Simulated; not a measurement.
## Si started on a P site in zincblende AlP, 64 atoms, charge −1

Level of theory: DFT, PBEsol, PAW, plane waves.

Command:

```sh
dft run in.yaml --threads 8 --pin off --max-ram 17100MiB --runs-dir r --events-out ev --progress --plain
```

The input less its lattice and atoms:

```yaml
crystal:
  symmetry: { detect: false }
kpoints:
  mp_grid: { grid: [1, 1, 1], shift: [0.25, 0.25, 0.25] }
hamiltonian:
  xc: pbesol
total_charge: -1
scf:
  occupations: { method: fermi_dirac, width: 0.01 }
relax:
  f_tol: 0.03
  max_steps: 80
  escape_saddle: false
  adjacent_minimum: "off"
output:
  forces: true
  eigenvalues: true
  populations: true
  charged_corrections: { epsilon: 9.8 }
```

Start:

```xyz
64
Lattice="10.9400 0.0000 0.0000 0.0000 10.9400 0.0000 0.0000 0.0000 10.9400" Properties=species:S:1:pos:R:3 pbc="T T T"
Al   10.9267   10.8844   10.9270
Al    0.0144    0.0074    5.4790
Al    0.0047    5.4536    0.0111
Al    0.0188    5.5044    5.4453
Al    5.4546    0.0086   10.9264
Al    5.4769    0.0071    5.4652
Al    5.4792    5.4868    0.0193
Al    5.5062    5.4712    5.4922
Al    2.6945    2.7457    0.0088
Al    2.7385    2.7220    5.4671
Al    2.7462    8.1941    0.0246
Al    2.6932    8.2106    5.4820
Al    8.2259    2.7314    0.0225
Al    8.1861    2.7501    5.4893
Al    8.1804    8.1896    0.0054
Al    8.2297    8.2136    5.4824
Al    2.7433   10.9249    2.7470
Al    2.7337   10.9388    8.1963
Al    2.7657    5.4937    2.7554
Al    2.7393    5.4750    8.2091
Al    8.1779    0.0142    2.7256
Al    8.1891    0.0345    8.2399
Al    8.1976    5.4976    2.7544
Al    8.1911    5.4580    8.1970
Al    0.0166    2.7109    2.7509
Al   10.9156    2.7603    8.1913
Al    0.0056    8.2170    2.7212
Al    0.0217    8.2421    8.2223
Al    5.4673    2.7284    2.7332
Al    5.4517    2.7526    8.2218
Al    5.4787    8.2046    2.7087
Al    5.4864    8.2096    8.2135
P     1.3641    1.3406    1.3138
P     1.3870    1.3556    6.8796
P     1.3988    6.8512    1.3916
P     1.3519    6.8480    6.8287
P     6.8181    1.3527    1.3517
P     6.8424    1.4044    6.8551
P     6.8277    6.8178    1.3694
P     4.1090    4.0881    1.3620
P     4.1257    4.1094    6.8633
P     4.1317    9.5920    1.3646
P     4.1001    9.5553    6.8242
P     9.5440    4.1190    1.3598
P     9.6034    4.1210    6.8438
P     9.5568    9.5862    1.3645
P     9.5911    9.5878    6.8657
P     4.1087    1.3673    4.0943
P     4.1189    1.3747    9.5720
P     4.0968    6.8592    4.0993
P     4.0802    6.8258    9.5831
P     9.5432    1.4058    4.0753
P     9.5844    1.4001    9.5867
P     9.6319    6.8731    4.1076
P     9.5811    6.8190    9.5631
P     1.3946    4.1292    4.0885
P     1.3368    4.1006    9.5869
P     1.3888    9.5655    4.1367
P     1.3622    9.5658    9.5953
P     6.8242    4.0779    4.1081
P     6.8267    4.1146    9.6125
P     6.8630    9.5702    4.0788
P     6.8110    9.5607    9.5744
Si    6.8194    6.8407    6.7982
```

Steps:

```csv
step,energy less the first (eV),largest force component (eV/Å)
start,0.000,0.623
1,-0.329,0.192
2,-0.364,0.032
3,-0.364,0.029
```

A structure on the way, about -0.36 eV from the start:

```
Al P Si
1.0
    10.94000    0.00000    0.00000
     0.00000   10.94000    0.00000
     0.00000    0.00000   10.94000
Al P Si
32 31 1
Direct
  0.99968 0.99997 0.99984
  0.00065 0.00099 0.50069
  0.00063 0.50072 0.00079
  0.99942 0.50026 0.50038
  0.50051 0.00087 0.00078
  0.50006 0.99962 0.50040
  0.50008 0.50035 0.99968
  0.50064 0.50108 0.50083
  0.25037 0.25057 0.00023
  0.24995 0.25022 0.50086
  0.24922 0.75035 0.00091
  0.25064 0.75030 0.50014
  0.75001 0.24951 0.00101
  0.75005 0.25116 0.50041
  0.74972 0.74989 0.99904
  0.75039 0.75068 0.49891
  0.25027 0.00051 0.25058
  0.24938 0.00091 0.75020
  0.24990 0.50086 0.25001
  0.25086 0.50036 0.75037
  0.75002 0.00106 0.24945
  0.74971 0.99905 0.74998
  0.75003 0.50043 0.25106
  0.75036 0.49899 0.75081
  0.00012 0.25064 0.25048
  0.00074 0.24949 0.75018
  0.00075 0.75027 0.24931
  0.99887 0.75001 0.74991
  0.50053 0.25017 0.25009
  0.50010 0.25112 0.75033
  0.49995 0.75048 0.25097
  0.49888 0.75047 0.75045
  0.12496 0.12531 0.12520
  0.12538 0.12559 0.62530
  0.12533 0.62535 0.12546
  0.12516 0.62537 0.62534
  0.62501 0.12554 0.12554
  0.62513 0.12545 0.62542
  0.62505 0.62547 0.12548
  0.37518 0.37546 0.12556
  0.37417 0.37446 0.62480
  0.37499 0.87577 0.12542
  0.37324 0.87712 0.62593
  0.87529 0.37542 0.12548
  0.87698 0.37362 0.62607
  0.87488 0.87524 0.12489
  0.87633 0.87667 0.62420
  0.37522 0.12568 0.37551
  0.37509 0.12548 0.87548
  0.37392 0.62490 0.37417
  0.37338 0.62612 0.87732
  0.87526 0.12558 0.37531
  0.87495 0.12500 0.87514
  0.87713 0.62611 0.37353
  0.87643 0.62429 0.87656
  0.12537 0.37549 0.37545
  0.12516 0.37530 0.87552
  0.12506 0.87567 0.37527
  0.12468 0.87520 0.87511
  0.62452 0.37437 0.37436
  0.62580 0.37354 0.87737
  0.62577 0.87738 0.37355
  0.62396 0.87649 0.87654
  0.62609 0.62605 0.62601
```

End:

```
Al P Si
1.0
    10.94000    0.00000    0.00000
     0.00000   10.94000    0.00000
     0.00000    0.00000   10.94000
Al P Si
32 31 1
Direct
  0.99974 0.00009 0.00003
  0.00064 0.00089 0.50062
  0.00060 0.50074 0.00079
  0.99947 0.50034 0.50026
  0.50032 0.00101 0.00097
  0.50013 0.99958 0.50037
  0.50013 0.50045 0.99954
  0.50044 0.50041 0.50045
  0.25021 0.25057 0.00025
  0.24983 0.25006 0.50071
  0.24925 0.75028 0.00103
  0.25090 0.75032 0.50031
  0.74989 0.24962 0.00087
  0.75011 0.25100 0.50020
  0.74974 0.75007 0.99917
  0.75047 0.75050 0.49952
  0.25024 0.00034 0.25055
  0.24921 0.00105 0.75019
  0.24983 0.50077 0.25001
  0.25090 0.50042 0.75030
  0.74989 0.00091 0.24953
  0.74977 0.99929 0.75003
  0.75012 0.50033 0.25104
  0.75035 0.49953 0.75029
  0.00003 0.25052 0.25044
  0.00070 0.24958 0.75011
  0.00071 0.75020 0.24951
  0.99895 0.75009 0.74999
  0.50046 0.25002 0.24998
  0.50006 0.25120 0.75027
  0.50010 0.75034 0.25122
  0.49910 0.75089 0.75077
  0.12509 0.12534 0.12527
  0.12528 0.12557 0.62521
  0.12528 0.62527 0.12549
  0.12521 0.62541 0.62536
  0.62505 0.12557 0.12549
  0.62512 0.12550 0.62536
  0.62513 0.62542 0.12545
  0.37523 0.37548 0.12542
  0.37394 0.37425 0.62474
  0.37510 0.87553 0.12554
  0.37337 0.87724 0.62613
  0.87528 0.37537 0.12535
  0.87691 0.37370 0.62597
  0.87497 0.87521 0.12500
  0.87645 0.87676 0.62438
  0.37525 0.12550 0.37544
  0.37508 0.12555 0.87547
  0.37398 0.62474 0.37421
  0.37342 0.62624 0.87719
  0.87530 0.12541 0.37523
  0.87498 0.12512 0.87518
  0.87695 0.62608 0.37367
  0.87636 0.62441 0.87657
  0.12533 0.37542 0.37535
  0.12521 0.37540 0.87542
  0.12524 0.87547 0.37533
  0.12476 0.87527 0.87523
  0.62460 0.37409 0.37403
  0.62588 0.37388 0.87700
  0.62594 0.87708 0.37382
  0.62409 0.87690 0.87682
  0.62533 0.62617 0.62598
```

Self-consistency was reached.

Time: 30 s of wall time on 8 threads of a Neoverse-V2 processor, on a host shared with other runs; peak host memory 1.7 GiB.

(1) How much energy did the relaxation gain, and which atom moved most?

The one k point has no symmetry partners, which can distort the end along one axis.

Answers

(1) 0.36 eV in 3 steps, from a start with small random displacements; atom 33 (P) moved 0.06 Å, the median atom 0.03 Å (drift of the whole cell removed).
